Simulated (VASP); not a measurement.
Crystal: Lu2Se3.

```xyz
5
Lattice="4.0506 0.0000 0.0000 -2.0253 3.5079 0.0000 0.0000 0.0000 10.6052" Properties=species:S:1:pos:R:3 pbc="T T T"
Lu    2.0253    1.1693    1.8579
Lu    0.0000    2.3386    8.7473
Se    2.0253    1.1693    7.3811
Se    0.0000    2.3386    3.2241
Se    0.0000    0.0000    0.0000
```

The cell was built by a generator and needn't be a form met in nature.

Base run:

- Program: VASP 6.6.1
- Functional: SCAN
- Potentials or basis: VASP PAW PBE potentials, release 64 (Lu, Se)
- Cutoff: 520 eV
- k mesh: 6 × 6 × 3
- Occupations: fermi-dirac, width 0.05 eV
- Spin: no spin polarisation

Its results: band gap on the k mesh 2.32 eV, indirect (least direct gap 3.01 eV); pressure -1.6 GPa; largest force 0.265 eV/Å.

**Question.** After a change of settings the same cell gave: band gap on the k mesh 2.00 eV, indirect (least direct gap 2.64 eV); pressure 2.8 GPa; largest force 0.233 eV/Å. Which change was it?
A. functional from SCAN to AM05
B. functional from SCAN to BLYP
C. functional from SCAN to RPBE
D. functional from SCAN to r2SCAN

**Answer.** B.

SCAN gives the wider gap, since meta-GGAs in the generalised Kohn-Sham scheme recover part of the derivative discontinuity.

Caveats: the PAW data sets were made with another functional, which shifts forces and pressure a little; spin-orbit coupling is left out, which moves the levels of the heavy elements; this functional lacks dispersion, which binds the layers, so the pressure and a relaxed spacing across them are unreliable (some runs).

Runs at the PBE level aren't shown here.

Timing: 9 timed runs behind this (inputs of 5 atoms) took 9.3 to 33 min of wall time each (median 9.6 min), on one MPI rank of Intel Xeon Platinum 8488C (Sapphire Rapids). For example: BLYP band structure, 9.5 min; AM05 band structure, 9.6 min; RPBE band structure, 9.7 min; r2SCAN band structure, 33 min; SCAN band structure, 33 min. Launch command: `mpirun -np 1 vasp_std > vasp.out`. Each time covers all that its run computed. The hosts were shared with other jobs.
